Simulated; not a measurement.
# Kick test of a cell of As2O5

It was reached by relaxing an invented guess, and it needn't be the stable form of this composition.

All numbers below come from an electronic-structure code, DFT PBE, scalar-relativistic, plane waves, PAW. Cutoff 420 eV; k points 8×8×8 on the computed 7-atom cell (Γ-centred); Gaussian smearing, width 0.02 eV; no spin polarisation.

The cell below (7 atoms, space group I422 (No. 97)) is relaxed within its symmetry.

```
CELL_PARAMETERS angstrom
-2.42322 2.42322 4.20657
2.42322 -2.42322 4.20657
2.42322 2.42322 -4.20657
ATOMIC_POSITIONS crystal
As 0.29345 0.29345 0.00000
As 0.70655 0.70655 0.00000
O 0.93423 0.43423 0.86847
O 0.06577 0.93423 0.50000
O 0.43423 0.56577 0.50000
O 0.56577 0.06577 0.13153
O 0.50000 0.50000 0.00000
```

For the test it was strained at random (σ = 1.5 % a component), the atoms were moved at random (σ = 0.10 Å), and all was relaxed again on a coarse 4×4×4 mesh (in the run’s order of axes) with 0.10 eV smearing, with no symmetry imposed.

**Question.** Does it come back?

**Answer.** It doesn't return. The energy falls by 135 meV/atom on that mesh, the volume changes by -13.6 %, and the end has space group C2 (No. 5) at a loose tolerance. Relaxed again on an 8×8×6 mesh with 0.02 eV smearing, the new structure lies 135 meV/atom below the first (mesh in the axes of the run's cell; the cell below is made exact in the group named). Space group C2 (No. 5), monoclinic, a = 8.845 Å, b = 4.521 Å, c = 4.605 Å, β = 112.1°. Around As lie 3 O at 1.73–1.78 Å and 2 O at 1.89 Å; O on a site of symmetry 1 has 1 As at 1.73 Å and 1 As at 1.89 Å; around O on a second site of symmetry 1 lie 1 As at 1.74 Å and 1 As at 1.89 Å; O on a site of symmetry 2 has 2 As at 1.78 Å.

```cif
data_structure
_symmetry_space_group_name_H-M 'P 1'
_symmetry_Int_Tables_number 1
_cell_length_a 4.9669
_cell_length_b 4.9669
_cell_length_c 4.6050
_cell_angle_alpha 109.544
_cell_angle_beta 109.544
_cell_angle_gamma 54.151
_cell_volume 85.34
loop_
_atom_site_label
_atom_site_type_symbol
_atom_site_fract_x
_atom_site_fract_y
_atom_site_fract_z
_atom_site_occupancy
As1 As 0.30633 0.28752 0.29386 1
As2 As 0.71248 0.69367 0.70614 1
O1 O 0.43988 0.92042 0.01758 1
O2 O 0.63163 0.05264 0.62171 1
O3 O 0.07958 0.56012 0.98242 1
O4 O 0.94736 0.36837 0.37829 1
O5 O 0.38278 0.61722 0.50000 1
```

Wall-clock times with 7 atoms in the input, where recorded: PBE single point, 2.3 s; PBE cell relaxation (3 runs), 35 s to 2.5 min each. They ran on one thread of Intel Xeon 6975P-C (Granite Rapids). Launch command: `dft run input.yaml --threads 1 --pin off --max-ram 2560MiB --backend cpu --events-out ev --progress --plain --runs-dir out`. Each time covers all that its run computed. The hosts were shared with other jobs. The program was a development build.
